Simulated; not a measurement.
**Settings compared: Na3Cl**

input.yaml:

```yaml
crystal:
  lattice:
    - [5.19868928, 0.04349835, -0.04277644]
    - [-2.56167399, 4.49780903, -0.00542981]
    - [-0.07551503, -0.0546655, 9.0461538]
  atoms:
    - { symbol: Cl, position: [0.303414, 0.629632, 0.234378] }
    - { symbol: Cl, position: [0.724188, 0.371146, 0.751395] }
    - { symbol: Na, position: [0.982937, 0.012955, 0.288577] }
    - { symbol: Na, position: [0.98314, 0.991672, 0.767656] }
    - { symbol: Na, position: [0.285358, 0.686325, 0.598653] }
    - { symbol: Na, position: [0.692432, 0.306517, 0.068812] }
    - { symbol: Na, position: [0.385182, 0.637817, 0.899333] }
    - { symbol: Na, position: [0.716887, 0.379258, 0.397344] }
kpoints:
  mp_grid: { grid: [4, 4, 2], shift: [0.0, 0.5, 0.0] }
magnetization:
  spin_polarized: false
scf:
  occupations: { method: gaussian, width: 0.1957 }
hamiltonian:
  pseudopotentials: { kind: paw }
  xc: pbesol
basis:
  ecutwfc: 420
output:
  forces: true
  stress: true
  eigenvalues: true
```

Launch command:

```bash
dft run input.yaml --threads 1 --pin off --max-ram 2560MiB --backend cpu --events-out ev --progress --plain --runs-dir out
```

Origin of the cell: a known structure type with other elements, at an estimated volume, so it need not be a known compound.

Output of this run (shortened):

```
Pseudopotentials: kind: paw
Pseudopotential: Cl, paw, valence charge 7, recommended cutoff 420 eV (normal), Cl.paw
Pseudopotential: Na, paw, valence charge 9, recommended cutoff 420 eV (normal), Na.paw
Functional definition: PBEsol
  exchange = pbesol_x
  correlation = pbesol_c
Crystal: 8 atoms, lattice volume = 212.510 Å³
Basis set: ecut = 420 eV, 4169 PW (Γ), exchange–correlation on 72×72×128 points (8 copies of the dense FFT grid, shifted against one another)
Bands: 42, of which v1, the nominal top of the filled ones, is band 34 counted from 1 (33 counted from 0)
Symmetry: 1 space group operations
Space group: P1 (ITA 1), of the structure as read, at distance tolerance 6.0e-5 Å
k-points: 16 of 32 (time reversal used)
[… 4 lines left out …]
Initial density: superposition of atomic densities (neutral atoms: chi_scale 0, normalization atom), corrected by the library's trained network
Functional: x = pbesol(κ = 0.804, μ = 0.123457), c = pbesol(β = 0.046)
SCF iter   1: F=—  HF=-10980.721002 eV  Δρ=3.12e-3  dr2=4.22e-2
SCF iter   2: F=—  HF=-10980.710458 eV  Δρ=1.62e-3  dr2=1.60e-2
SCF iter   3: F=—  HF=-10980.707332 eV  Δρ=6.64e-4  dr2=3.80e-3
SCF iter   4: F=—  HF=-10980.706346 eV  Δρ=2.54e-4  dr2=1.67e-4
SCF iter   5: F=—  HF=-10980.706291 eV  Δρ=9.06e-5  dr2=2.38e-5
SCF iter   6: F=—  HF=-10980.706474 eV  Δρ=2.43e-5  dr2=2.40e-6
SCF iter   7: F=—  HF=-10980.706474 eV  Δρ=7.28e-6  dr2=2.24e-7
SCF iter   8: F=-10980.706474 eV  HF=-10980.706474 eV  Δρ=3.43e-6  dr2=3.07e-8
SCF 1 converged in 8 iterations: F = -10980.706474 eV  dr2 = 3.07e-8
SCF converged after 8 iterations
Free energy (F): -10980.706474 eV
Harris-Foulkes:  -10980.706474 eV  (|F-HF|=1.90e-8)
Internal energy: -10980.629768 eV  (E = F + TS)
E sigma→0 (E₀):  -10980.668121 eV
Entropy (-TS):   -0.076706 eV (-9.588 meV/atom)
Fermi energy:    4.189967 eV
--- Per-component energies (eV) ---
  E_band       = -1411.682673
  E_kinetic    = 1046.974339
  E_local      = -8735.644677  (includes V_loc(G=0)·N_el)
  E_nonlocal   = 754.074397
  E_hartree    = 3145.256771
  E_xc         = -441.467024
  E_vxc        = -539.530468  (∫ρ·V_xc dr)
  E_paw        = -2803.692899  (= ΣΔE_a)
  E_vpaw       = -228.070214  (= ΣTr[D̂ρ^β])
  E_aug_tail   = 0.000046  (compensation charges beyond the density's cutoff)
  E_ewald      = -3946.615748
  E_core_change = 0.485027  (= ΣΔE_core)
  E_smearing   = -0.076706  (= −TS)
  Σ components = -10980.706474   (vs F -10980.706474, Δ=0.00e0)
--- Forces (eV/Å), atoms counted from 1 ---
  atom   1  Cl    -0.083154    -0.048777    -0.034301
  atom   2  Cl     0.007211     0.043942     0.030143
  atom   3  Na     0.311941    -0.037415    -0.143830
  atom   4  Na     0.099628     0.098464    -0.151792
  atom   5  Na     0.142967     0.104377    -0.791195
  atom   6  Na     0.017545     0.005646    -0.394736
  atom   7  Na    -0.142002    -0.082698     0.846771
  atom   8  Na    -0.354144    -0.083564     0.638985
  max |Σ_I F_I| component: 4.51e-5 eV/Å
--- Stress (GPa, compression-positive) ---
        1.443990      -0.337540       0.369711
       -0.337540       2.307027       0.017658
        0.369711       0.017658       3.161051
  P = ⅓ Tr σ = 2.3040 GPa (23.040 kbar)
```

The same input was run again with these changes:

1. `scf.occupations.width` 0.1957 → default; `scf.occupations.method` gaussian → tetrahedron_uncorrected; `hamiltonian.xc` pbesol → lda
2. `basis.xc_grid` default → 3; `crystal.symmetry` default → { detect: false }; `magnetization` { spin_polarized: false } → { spin_polarized: true } (starts: small); typed moments: Cl1 0.2, Cl2 0.2, Na3 0.2, Na4 0.2, Na5 0.2, Na6 0.2, Na7 0.2, Na8 0.2
3. `scf.n_extra_bands` default → 8; `scf.eigensolver.kind` default → davidson; `basis.precision` default → f64
4. `crystal.lattice` scaled; `scf.max_iter` default → 60

```csv
run,end,SCF iterations,P (GPa),max force component (eV/Å),moment (μB),ΔE(σ→0) (meV/atom)
base,converged,8,2.30,0.847,–,0
1,converged,8,1.19,0.784,–,–
2,converged,22,2.30,0.847,0.00,0.00
3,converged,8,2.30,0.847,–,0.00
4,converged,7,152.42,4.976,–,–
```

Energies are compared only where functional, datasets, charge and starting cell are the same.

Not properties of the system: run 4 (a lattice far too small).

Caveats of the base run: no spin, though holes on the anions or broken bonds may carry moments; the k mesh is coarse if the cell is a metal; wide smearing.

Run 2: a starting moment was lost.

The base run ran for 6.9 s on 1 thread of Intel(R) Xeon(R) Platinum 8488C (Sapphire Rapids), with other jobs on the host, peak memory 0.47 GiB, from the program's own first density.
